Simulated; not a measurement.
# OsSe2: the cost of one run

Program: an electronic-structure code. Level of theory: DFT PBE, scalar-relativistic, plane waves, PAW. These are calculated values, not measurements.

**1. Starting point**

Symmetry: Pa-3, No. 205, cubic system. The conventional cell has a = 5.979 Å, b = 5.979 Å, c = 5.979 Å, α = 90.00°, β = 90.00°, γ = 90.00°. Os (site symmetry -3) has 6 Se at 2.48 Å as nearest neighbours. Se (site symmetry 3) is surrounded by 3 Os at 2.48 Å and 1 Se at 2.52 Å.

Structure file:

```cif
data_structure
_symmetry_space_group_name_H-M 'P 1'
_symmetry_Int_Tables_number 1
_cell_length_a 5.9794
_cell_length_b 5.9794
_cell_length_c 5.9794
_cell_angle_alpha 90.000
_cell_angle_beta 90.000
_cell_angle_gamma 90.000
_cell_volume 213.78
loop_
_atom_site_label
_atom_site_type_symbol
_atom_site_fract_x
_atom_site_fract_y
_atom_site_fract_z
_atom_site_occupancy
Os1 Os 0.00000 0.50000 0.50000 1
Os2 Os 0.50000 0.50000 0.00000 1
Os3 Os 0.50000 0.00000 0.50000 1
Os4 Os 0.00000 0.00000 0.00000 1
Se1 Se 0.37820 0.12180 0.87820 1
Se2 Se 0.12180 0.87820 0.37820 1
Se3 Se 0.87820 0.37820 0.12180 1
Se4 Se 0.62180 0.62180 0.62180 1
Se5 Se 0.37820 0.37820 0.37820 1
Se6 Se 0.12180 0.62180 0.87820 1
Se7 Se 0.87820 0.12180 0.62180 1
Se8 Se 0.62180 0.87820 0.12180 1
```

(A quick probe on a coarse mesh, which set the mesh and smearing, is not shown.)

**3. Relaxing cell and atoms**

input.yaml

```yaml
crystal:
  lattice:
    - [5.97938628, 0.0, 0.0]
    - [0.0, 5.97938628, 0.0]
    - [0.0, 0.0, 5.97938628]
  atoms:
    - { symbol: Os, position: [0.0, 0.5, 0.5] }
    - { symbol: Os, position: [0.5, 0.5, 0.0] }
    - { symbol: Os, position: [0.5, 0.0, 0.5] }
    - { symbol: Os, position: [0.0, 0.0, 0.0] }
    - { symbol: Se, position: [0.37820283, 0.12179717, 0.87820283] }
    - { symbol: Se, position: [0.12179717, 0.87820283, 0.37820283] }
    - { symbol: Se, position: [0.87820283, 0.37820283, 0.12179717] }
    - { symbol: Se, position: [0.62179717, 0.62179717, 0.62179717] }
    - { symbol: Se, position: [0.37820283, 0.37820283, 0.37820283] }
    - { symbol: Se, position: [0.12179717, 0.62179717, 0.87820283] }
    - { symbol: Se, position: [0.87820283, 0.12179717, 0.62179717] }
    - { symbol: Se, position: [0.62179717, 0.87820283, 0.12179717] }
basis:
  ecutwfc: 420
kpoints:
  mp_grid: { grid: [6, 6, 6] }
hamiltonian:
  xc: pbe
scf:
  occupations: { method: gaussian, width: 0.1 }
output:
  forces: true
  stress: true
  eigenvalues: true
relax:
  adjacent_minimum: "off"
  f_tol: 0.01
  max_steps: 80
  cell: { stress_tol: 0.05 }
```

Launch:

```bash
> dft run input.yaml --threads 1 --pin off --max-ram 2560MiB --backend cpu --events-out ev --progress --plain --runs-dir out
```

What time and memory should one allow on 1 thread of Intel Xeon at 2.70GHz, shared host?

About 2.6 min, with a peak of 0.8 GiB.
